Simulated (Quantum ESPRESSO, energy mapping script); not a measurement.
# NiO: energy mapping under PBE+U (6 eV), QE, GBRV (strain in the xy plane -4 %)

How strongly do the moments of NiO couple under PBE+U (6 eV), QE, GBRV? The plan is to run several orders and fit a Heisenberg model.

Program: Quantum ESPRESSO 7.5. Level of theory: PBE with U = 6 eV on Ni d, ortho-atomic projectors; plane waves, U on orthogonalised atomic orbitals unless named otherwise, collinear spin, no spin–orbit coupling. Results are calculated unless marked as measured.

### 1. The structure

It takes space group I4/mmm (No. 139, tetragonal). The conventional cell has a = 2.832 Å, b = 2.832 Å, c = 4.172 Å, α = 90.00°, β = 90.00°, γ = 90.00°. Ni has 6 O at 2.00 to 2.09 Å nearest. Nearest to O lie 6 Ni at 2.00 to 2.09 Å. Farther neighbours and most contacts between anions are not listed.

This cell differs from the given one by: strain in the xy plane -4 %. Atoms follow the cell and are not relaxed.

A Hubbard U penalises fractional filling of the shell. It raises the cost of virtual hops to the neighbours, so couplings that rest on such hops usually weaken. These runs use Quantum ESPRESSO.

### 2. Order 1: parallel, cell A of 4 atoms

Each cell gets its own parallel run on the same mesh, so that most of the mesh error cancels in the differences.

The potential files are GBRV's for PBE; pw.x takes the functional from them.

Input file pw.in:

```
&control
  calculation = 'scf'
  prefix = 'pw'
  outdir = './tmp/'
  pseudo_dir = './pseudo/'
  verbosity = 'low'
/
&system
  ibrav = 0
  nat = 4
  ntyp = 2
  ecutwfc = 45
  ecutrho = 360
  nbnd = 38
  occupations = 'smearing'
  smearing = 'fd'
  degauss = 0.00367493
  nspin = 2
  starting_magnetization(1) = 0.1111
/
&electrons
  conv_thr = 1.0e-08
  electron_maxstep = 120
  mixing_beta = 0.3
  mixing_mode = 'plain'
/
ATOMIC_SPECIES
  Ni 58.6934 Ni.upf
  O 15.9990 O.upf
CELL_PARAMETERS angstrom
  0.00000000 -2.00246558 -2.08590164
  0.00000000 2.00246558 -2.08590164
  4.00493115 0.00000000 0.00000000
ATOMIC_POSITIONS crystal
  Ni 0.50000000 0.50000000 0.50000000
  Ni 0.00000000 0.00000000 0.00000000
  O 0.50000000 0.50000000 0.00000000
  O 0.00000000 0.00000000 0.50000000
K_POINTS automatic
  7 7 5 0 0 0
HUBBARD {ortho-atomic}
U Ni-3d 6
```

Run with:

```console
OMP_NUM_THREADS=1 mpirun -n 4 pw.x -nk 4 -in pw.in > pw.out
```

What it wrote:

```text
Program PWSCF v.7.5 starts
[...]
unit-cell volume          =     225.7774 (a.u.)^3
     number of atoms/cell      =            4
[...]
number of electrons       =        48.00
     number of Kohn-Sham states=           38
     kinetic-energy cutoff     =      45.0000  Ry
     charge density cutoff     =     360.0000  Ry
     scf convergence threshold =      1.0E-08
[...]
Exchange-correlation= SLA  PW   PBE  PBE
[...]
Hubbard projectors: ortho-atomic
     Hubbard parameters of DFT+U (Dudarev formulation) in eV:
[...]
atomic species   magnetization
[...]
8 Sym. Ops., with inversion, found
[...]
number of k points=    48  Fermi-Dirac smearing, width (Ry)=  0.0037
[...]
Number of occupied Hubbard levels =   16.0000
     Atomic wfc used for Hubbard projectors are orthogonalized
[...]
iteration #  1     ecut=    45.00 Ry     beta= 0.30
[...]
Number of occupied Hubbard levels =    8.8736
     total energy              =    -736.86867094 Ry
     estimated scf accuracy    <      50.05324008 Ry
     total magnetization       =     5.50 Bohr mag/cell
     absolute magnetization    =     5.60 Bohr mag/cell
     iteration #  2     ecut=    45.00 Ry     beta= 0.30
[...]
total energy              =    -747.86864809 Ry
     estimated scf accuracy    <      18.05783598 Ry
     total magnetization       =     0.59 Bohr mag/cell
     absolute magnetization    =     0.59 Bohr mag/cell
     iteration #  3     ecut=    45.00 Ry     beta= 0.30
[...]
total energy              =    -750.42894990 Ry
     estimated scf accuracy    <       0.75855646 Ry
     total magnetization       =     4.00 Bohr mag/cell
     absolute magnetization    =     4.04 Bohr mag/cell
     iteration #  4     ecut=    45.00 Ry     beta= 0.30
[...]
total energy              =    -750.78410596 Ry
     estimated scf accuracy    <       0.38881491 Ry
     total magnetization       =     4.00 Bohr mag/cell
     absolute magnetization    =     4.02 Bohr mag/cell
     iteration #  5     ecut=    45.00 Ry     beta= 0.30
[...]
total energy              =    -750.79736212 Ry
     estimated scf accuracy    <       0.01433361 Ry
     total magnetization       =     4.00 Bohr mag/cell
     absolute magnetization    =     4.02 Bohr mag/cell
     iteration #  6     ecut=    45.00 Ry     beta= 0.30
[...]
total energy              =    -750.79970481 Ry
     estimated scf accuracy    <       0.00045893 Ry
     total magnetization       =     4.00 Bohr mag/cell
     absolute magnetization    =     4.02 Bohr mag/cell
     iteration #  7     ecut=    45.00 Ry     beta= 0.30
[...]
total energy              =    -750.79985784 Ry
     estimated scf accuracy    <       0.00020875 Ry
     total magnetization       =     4.00 Bohr mag/cell
     absolute magnetization    =     4.02 Bohr mag/cell
     iteration #  8     ecut=    45.00 Ry     beta= 0.30
[...]
total energy              =    -750.79991813 Ry
     estimated scf accuracy    <       0.00002816 Ry
     total magnetization       =     4.00 Bohr mag/cell
     absolute magnetization    =     4.03 Bohr mag/cell
     iteration #  9     ecut=    45.00 Ry     beta= 0.30
[...]
total energy              =    -750.79992239 Ry
     estimated scf accuracy    <       0.00000688 Ry
     total magnetization       =     4.00 Bohr mag/cell
     absolute magnetization    =     4.03 Bohr mag/cell
     iteration # 10     ecut=    45.00 Ry     beta= 0.30
[...]
total energy              =    -750.79992527 Ry
     estimated scf accuracy    <       0.00000016 Ry
     total magnetization       =     4.00 Bohr mag/cell
     absolute magnetization    =     4.03 Bohr mag/cell
     iteration # 11     ecut=    45.00 Ry     beta= 0.30
[...]
total energy              =    -750.79992610 Ry
     estimated scf accuracy    <       0.00000002 Ry
     total magnetization       =     4.00 Bohr mag/cell
     absolute magnetization    =     4.03 Bohr mag/cell
     iteration # 12     ecut=    45.00 Ry     beta= 0.30
[...]
Magnetic moment per site  (integrated on atomic sphere of radius R)
     atom   1 (R=0.286)  charge= 15.4609  magn=  1.7031
     atom   2 (R=0.286)  charge= 15.4604  magn=  1.7032
     atom   3 (R=0.286)  charge=  5.6092  magn=  0.2233
     atom   4 (R=0.286)  charge=  5.6094  magn=  0.2234
     End of self-consistent calculation
     =================== HUBBARD OCCUPATIONS ===================
     ------------------------ ATOM    1 ------------------------
     Tr[ns(  1)] (up, down, total) =   4.97207  3.24138  8.21346
     Atomic magnetic moment for atom   1 =   1.73069
     SPIN  1
     eigenvalues:
       0.993  0.993  0.993  0.996  0.996
     eigenvectors (columns):
      -0.000  0.000  0.000 -1.000 -0.016
[...]
-4.5269  -3.2957   7.9519   8.7559   8.8752   9.3065   9.6082   9.6404
     9.6572   9.7254  10.3782  10.3886  11.7208  12.0751  12.2921  13.1147
    13.2032  13.3487  19.2996  22.9626  27.6588  28.4037  32.1043  32.9513
    33.8369  34.2272  34.6239  36.5359  38.3418  40.5636
          k = 0.2888 0.0000 0.0000 (  1152 PWs)   bands (ev):
   -89.1548 -89.1530 -49.5592 -49.5546 -49.5269 -49.5144 -49.5134 -49.5071
    -4.0577  -3.5684   7.3618   7.7582   9.1125   9.4064   9.4113   9.5356
[...]
32.6969  33.0212  33.5271  33.7164  42.6226  43.1200
          k = 0.0000 0.1031-0.0990 (  1136 PWs)   bands (ev):
[...]
34.0260  34.2306  35.6332  36.8427  37.3028  39.5748
          k = 0.1444 0.1031-0.0990 (  1145 PWs)   bands (ev):
[...]
33.9787  34.2946  34.6929  36.9710  37.9447  39.1434
          k = 0.2888 0.1031-0.0990 (  1149 PWs)   bands (ev):
[...]
32.5717  32.8390  34.5680  35.4100  40.6755  41.8558
          k = 0.0000 0.2063-0.1980 (  1144 PWs)   bands (ev):
[...]
32.4693  34.1911  35.8643  36.2721  39.2941  40.5114
          k = 0.1444 0.2063-0.1980 (  1154 PWs)   bands (ev):
[...]
32.2033  33.1274  36.2829  37.6201  38.4448  40.0596
          k = 0.2888 0.2063-0.1980 (  1152 PWs)   bands (ev):
[...]
31.5124  31.9995  37.1624  37.7190  39.4925  41.2508
          k = 0.0000 0.3094-0.2970 (  1145 PWs)   bands (ev):
[...]
31.9314  32.3988  37.4302  38.8264  39.1975  41.5851
          k = 0.1444 0.3094-0.2970 (  1148 PWs)   bands (ev):
[...]
k = 0.2888 0.3094-0.2970 (  1155 PWs)   bands (ev):
[...]
k = 0.0000-0.0000-0.1980 (  1129 PWs)   bands (ev):
[...]
k = 0.1444-0.0000-0.1980 (  1145 PWs)   bands (ev):
[...]
k = 0.2888-0.0000-0.1980 (  1149 PWs)   bands (ev):
[...]
k = 0.0000 0.1031-0.2970 (  1144 PWs)   bands (ev):
[...]
[... cut ...]
[...]
k = 0.1444 0.2063-0.3961 (  1148 PWs)   bands (ev):
[...]
k = 0.2888 0.2063-0.3961 (  1149 PWs)   bands (ev):
[...]
k = 0.0000-0.4126 0.1980 (  1148 PWs)   bands (ev):
[...]
k = 0.1444-0.4126 0.1980 (  1152 PWs)   bands (ev):
[...]
k = 0.2888-0.4126 0.1980 (  1157 PWs)   bands (ev):
[...]
k = 0.0000-0.3094 0.0990 (  1150 PWs)   bands (ev):
[...]
k = 0.1444-0.3094 0.0990 (  1155 PWs)   bands (ev):
[...]
k = 0.2888-0.3094 0.0990 (  1159 PWs)   bands (ev):
[...]
k = 0.0000-0.2063 0.0000 (  1148 PWs)   bands (ev):
[...]
k = 0.1444-0.2063 0.0000 (  1151 PWs)   bands (ev):
[...]
k = 0.2888-0.2063 0.0000 (  1151 PWs)   bands (ev):
[...]
k = 0.0000-0.0000-0.3961 (  1152 PWs)   bands (ev):
[...]
k = 0.1444-0.0000-0.3961 (  1150 PWs)   bands (ev):
[...]
k = 0.2888-0.0000-0.3961 (  1142 PWs)   bands (ev):
[...]
k = 0.0000 0.1031-0.4951 (  1160 PWs)   bands (ev):
[...]
k = 0.1444 0.1031-0.4951 (  1161 PWs)   bands (ev):
[...]
k = 0.2888 0.1031-0.4951 (  1149 PWs)   bands (ev):
[...]
k = 0.0000-0.5157 0.0990 (  1162 PWs)   bands (ev):
[...]
k = 0.1444-0.5157 0.0990 (  1156 PWs)   bands (ev):
[...]
k = 0.2888-0.5157 0.0990 (  1154 PWs)   bands (ev):
[...]
k = 0.0000-0.4126-0.0000 (  1154 PWs)   bands (ev):
[...]
k = 0.1444-0.4126-0.0000 (  1146 PWs)   bands (ev):
[...]
k = 0.2888-0.4126-0.0000 (  1162 PWs)   bands (ev):
[...]
k = 0.0000-0.0000-0.5941 (  1156 PWs)   bands (ev):
[...]
k = 0.1444-0.0000-0.5941 (  1156 PWs)   bands (ev):
[...]
33.5214  33.6038  34.8366  35.6071  44.4030  45.2107
          k = 0.2888-0.0000-0.5941 (  1154 PWs)   bands (ev):
[...]
31.8098  31.9634  37.4990  38.2199  41.1136  41.4047
          k = 0.0000-0.6188 0.0000 (  1164 PWs)   bands (ev):
[...]
33.4970  33.9735  34.3392  35.1376  46.5400  46.8912
          k = 0.1444-0.6188 0.0000 (  1162 PWs)   bands (ev):
[...]
18.5835  18.7882  24.1052  24.2993  27.3433  27.8541  28.1117  28.3100
    33.4932  33.8925  34.7896  35.5091  44.7675  45.1793
          k = 0.2888-0.6188 0.0000 (  1149 PWs)   bands (ev):
   -86.7451 -86.7449 -47.2500 -47.2421 -47.2029 -47.1959 -47.1832 -47.1804
    -2.3365  -2.3306   8.8706   9.0286   9.0444   9.3212  11.0643  11.2090
    12.0144  12.1049  12.6071  12.6684  12.8273  12.9642  18.3104  18.4298
    19.0227  19.0851  25.7307  25.8759  27.1926  27.3711  27.4032  27.4676
    31.8907  32.1097  37.5816  38.1632  41.0633  41.5716
     the Fermi energy is    16.4660 ev
!    total energy              =    -750.79992688 Ry
     estimated scf accuracy    <          7.2E-09 Ry
     smearing contrib. (-TS)   =      -0.00000000 Ry
     internal energy E=F+TS    =    -750.79992688 Ry
     The total energy is F=E-TS. E is the sum of the following terms:
     one-electron contribution =    -411.05310144 Ry
     hartree contribution      =     237.76062503 Ry
     xc contribution           =     -86.17916221 Ry
     ewald contribution        =    -491.45980904 Ry
     Hubbard energy            =       0.13152078 Ry
     total magnetization       =     4.00 Bohr mag/cell
     absolute magnetization    =     4.03 Bohr mag/cell
     convergence has been achieved in  12 iterations
=------------------------------------------------------------------------------=
   JOB DONE.
=------------------------------------------------------------------------------=
```

The job ended after 19 s (4 MPI ranks of Arm Neoverse V2, shared host; peak memory 0.41 GiB; 74 s of CPU time).

Spin moment in the sphere by atom:

```csv
atom,spin moment in the sphere (μB)
Ni1,1.70
Ni2,1.70
O3,0.22
O4,0.22
```

The run ends ferromagnetic.

### 3. Run 2 (compensated +−; cell A, 4 atoms)

This order reverses 4 of the 4 neighbours at 2.83 Å, 4 of the 8 neighbours at 2.89 Å and 0 of the 4 neighbours at 4.00 Å, counted for an average magnetic atom.

Changes to pw.in since step 2:

```diff
@@ -10,6 +10,6 @@
   nat = 4
-  ntyp = 2
+  ntyp = 3
   ecutwfc = 45
   ecutrho = 360
-  nbnd = 38
+  nbnd = 36
   occupations = 'smearing'
@@ -19,2 +19,3 @@
   starting_magnetization(1) = 0.1111
+  starting_magnetization(2) = -0.1111
 /
@@ -27,3 +28,4 @@
 ATOMIC_SPECIES
-  Ni 58.6934 Ni.upf
+  Ni1 58.6934 Ni.upf
+  Ni2 58.6934 Ni.upf
   O 15.9990 O.upf
@@ -34,4 +36,4 @@
 ATOMIC_POSITIONS crystal
-  Ni 0.50000000 0.50000000 0.50000000
-  Ni 0.00000000 0.00000000 0.00000000
+  Ni1 0.50000000 0.50000000 0.50000000
+  Ni2 0.00000000 0.00000000 0.00000000
   O 0.50000000 0.50000000 0.00000000
@@ -41,2 +43,3 @@
 HUBBARD {ortho-atomic}
-U Ni-3d 6
+U Ni1-3d 6
+U Ni2-3d 6
```

What it wrote:

```text
[banner, memory and clock lines left out]
Program PWSCF v.7.5 starts
[...]
unit-cell volume          =     225.7774 (a.u.)^3
     number of atoms/cell      =            4
[...]
number of electrons       =        48.00
     number of Kohn-Sham states=           36
     kinetic-energy cutoff     =      45.0000  Ry
     charge density cutoff     =     360.0000  Ry
     scf convergence threshold =      1.0E-08
[...]
Exchange-correlation= SLA  PW   PBE  PBE
[...]
Hubbard projectors: ortho-atomic
     Hubbard parameters of DFT+U (Dudarev formulation) in eV:
[...]
atomic species   magnetization
[...]
8 Sym. Ops., with inversion, found
[...]
number of k points=    48  Fermi-Dirac smearing, width (Ry)=  0.0037
[...]
Number of occupied Hubbard levels =   16.0000
     Atomic wfc used for Hubbard projectors are orthogonalized
[...]
iteration #  1     ecut=    45.00 Ry     beta= 0.30
[...]
Number of occupied Hubbard levels =    8.8278
     total energy              =    -736.57418980 Ry
     estimated scf accuracy    <      50.60289076 Ry
     total magnetization       =     0.00 Bohr mag/cell
     absolute magnetization    =     5.21 Bohr mag/cell
     iteration #  2     ecut=    45.00 Ry     beta= 0.30
[...]
total energy              =    -747.83850037 Ry
     estimated scf accuracy    <      18.57190617 Ry
     total magnetization       =     0.00 Bohr mag/cell
     absolute magnetization    =     0.39 Bohr mag/cell
     iteration #  3     ecut=    45.00 Ry     beta= 0.30
[...]
total energy              =    -750.42695342 Ry
     estimated scf accuracy    <       0.77101387 Ry
     total magnetization       =     0.00 Bohr mag/cell
     absolute magnetization    =     3.82 Bohr mag/cell
[...]
total energy              =    -750.79823104 Ry
[...]
iteration # 11     ecut=    45.00 Ry     beta= 0.30
[...]
total energy              =    -750.79823195 Ry
     estimated scf accuracy    <       0.00000008 Ry
     total magnetization       =     0.00 Bohr mag/cell
     absolute magnetization    =     3.80 Bohr mag/cell
     iteration # 12     ecut=    45.00 Ry     beta= 0.30
[...]
Magnetic moment per site  (integrated on atomic sphere of radius R)
     atom   1 (R=0.286)  charge= 15.4577  magn=  1.7108
     atom   2 (R=0.286)  charge= 15.4572  magn= -1.7109
     atom   3 (R=0.286)  charge=  5.6113  magn= -0.0780
[...]
eigenvalues:
[...]
eigenvectors (columns):
[...]
occupation matrix ns (before diag.):
[...]
0.000  0.000  0.000  0.996 -0.000
       0.000  0.000  0.000 -0.000  0.993
     Number of occupied Hubbard levels =   16.4140
 ------ SPIN UP ------------
          k = 0.0000 0.0000 0.0000 (  1141 PWs)   bands (ev):
   -89.1920 -86.7760 -49.5934 -49.5589 -49.5468 -47.2528 -47.2162 -47.2043
    -4.5272  -2.7913   8.9118   9.0483   9.4246   9.9448  10.0400  10.0426
    10.6466  11.6886  11.7646  11.8479  12.0160  13.4031  13.4130  13.5492
[...]
34.2539  35.5930  35.6421  35.6484
          k = 0.1444 0.0000 0.0000 (  1154 PWs)   bands (ev):
[...]
34.0262  34.4295  34.8177  36.8477
          k = 0.2888 0.0000 0.0000 (  1152 PWs)   bands (ev):
[...]
32.8517  33.2567  33.6770  33.9279
          k = 0.0000 0.1031-0.0990 (  1136 PWs)   bands (ev):
[...]
k = 0.1444 0.1031-0.0990 (  1145 PWs)   bands (ev):
[...]
k = 0.2888 0.1031-0.0990 (  1149 PWs)   bands (ev):
[...]
k = 0.0000-0.0000-0.1980 (  1129 PWs)   bands (ev):
[...]
k = 0.1444-0.0000-0.1980 (  1145 PWs)   bands (ev):
[...]
k = 0.2888-0.0000-0.1980 (  1149 PWs)   bands (ev):
[...]
[... cut ...]
[...]
k = 0.0000-0.4126 0.1980 (  1148 PWs)   bands (ev):
[...]
k = 0.1444-0.4126 0.1980 (  1152 PWs)   bands (ev):
[...]
k = 0.2888-0.4126 0.1980 (  1157 PWs)   bands (ev):
[...]
k = 0.1444 0.1031-0.4951 (  1161 PWs)   bands (ev):
[...]
k = 0.2888 0.1031-0.4951 (  1149 PWs)   bands (ev):
[...]
k = 0.1444-0.0000-0.5941 (  1156 PWs)   bands (ev):
[...]
k = 0.2888-0.0000-0.5941 (  1154 PWs)   bands (ev):
[...]
k = 0.1444-0.6188 0.0000 (  1162 PWs)   bands (ev):
[...]
33.2315  33.7152  34.5691  35.2973
          k = 0.2888-0.6188 0.0000 (  1149 PWs)   bands (ev):
[...]
10.7860  10.9981  11.6018  11.7917  12.4573  12.6205  12.6714  13.7296
    18.3653  19.0360  25.2026  25.7482  27.0107  27.2056  27.2121  27.2899
    31.6072  31.9475  37.3883  37.9724
     the Fermi energy is    16.6189 ev
!    total energy              =    -750.79823274 Ry
     estimated scf accuracy    <          9.6E-09 Ry
     smearing contrib. (-TS)   =      -0.00000000 Ry
     internal energy E=F+TS    =    -750.79823274 Ry
     The total energy is F=E-TS. E is the sum of the following terms:
     one-electron contribution =    -410.99234001 Ry
     hartree contribution      =     237.69914798 Ry
     xc contribution           =     -86.17445816 Ry
     ewald contribution        =    -491.45980904 Ry
     Hubbard energy            =       0.12922650 Ry
     total magnetization       =     0.00 Bohr mag/cell
     absolute magnetization    =     3.80 Bohr mag/cell
     convergence has been achieved in  12 iterations
```

It took 18 s on 4 MPI ranks; peak memory 0.41 GiB; 70 s of CPU time.

Spin moment in the sphere by atom:

```
atom  spin moment in the sphere (μB)
 Ni1                            1.71
 Ni2                           -1.71
  O3                           -0.08
  O4                            0.08
```

The run ends antiferromagnetic, 11.53 meV a magnetic atom above the parallel order of its cell.

### 4. Run 3 (parallel; cell B, 4 atoms)

The parallel order again, as the reference for this cell.

This run holds the same structure in another cell (c 4.005 → 5.042 Å, α 90.0 → 71.2°, β 90.0 → 71.2°, γ 87.7 → 58.6°).

Input file pw.in:

```
&control
  calculation = 'scf'
  prefix = 'pw'
  outdir = './tmp/'
  pseudo_dir = './pseudo/'
  verbosity = 'low'
/
&system
  ibrav = 0
  nat = 4
  ntyp = 2
  ecutwfc = 45
  ecutrho = 360
  nbnd = 38
  occupations = 'smearing'
  smearing = 'fd'
  degauss = 0.00367493
  nspin = 2
  starting_magnetization(1) = 0.1111
/
&electrons
  conv_thr = 1.0e-08
  electron_maxstep = 120
  mixing_beta = 0.3
  mixing_mode = 'plain'
/
ATOMIC_SPECIES
  Ni 58.6934 Ni.upf
  O 15.9990 O.upf
CELL_PARAMETERS angstrom
  0.00000000 -2.00246558 -2.08590164
  -2.00246558 0.00000000 -2.08590164
  2.00246558 2.00246558 -4.17180328
ATOMIC_POSITIONS crystal
  Ni 0.50000000 0.50000000 0.50000000
  Ni 0.00000000 0.00000000 0.00000000
  O 0.75000000 0.75000000 0.75000000
  O 0.25000000 0.25000000 0.25000000
K_POINTS automatic
  8 8 8 0 0 0
HUBBARD {ortho-atomic}
U Ni-3d 6
```

What it wrote:

```text
[banner, memory and clock lines left out]
Program PWSCF v.7.5 starts
[...]
unit-cell volume          =     225.7774 (a.u.)^3
     number of atoms/cell      =            4
[...]
number of electrons       =        48.00
     number of Kohn-Sham states=           38
     kinetic-energy cutoff     =      45.0000  Ry
     charge density cutoff     =     360.0000  Ry
[...]
The total energy is F=E-TS. E is the sum of the following terms:
     one-electron contribution =    -411.05334326 Ry
     hartree contribution      =     237.76064222 Ry
     xc contribution           =     -86.17902275 Ry
     ewald contribution        =    -491.45980864 Ry
     Hubbard energy            =       0.13157965 Ry
     total magnetization       =     4.00 Bohr mag/cell
     absolute magnetization    =     4.03 Bohr mag/cell
     convergence has been achieved in  13 iterations
[key lines of the parts left out:]
!    total energy              =    -750.79995277 Ry
the Fermi energy is    16.5295 ev
```

The job ended after 64 s (4 MPI ranks; peak memory 0.59 GiB).

The run ends ferromagnetic. For each magnetic atom its energy differs from the parallel run of the first cell by -0.18 meV, an error that one common reference would have brought in.

(Continued in part 2 of 2.)

[Logs and program files are shortened in this print: banners, set-up blocks, solver, clock and traceback lines can be left out without a mark of their own.]

[Logs are printed without paths, hosts, clocks, repeated set-up lines and the standing remarks that a program may print on its own settings, such as how far it seeks lower states.]

[Hosts, paths, dates, database ids (printed as entryN), source tags and the programs' standing remarks are cut or masked in the printed files.]

[Where a cell is said to come from a database of computed structures, the database is the Materials Project.]
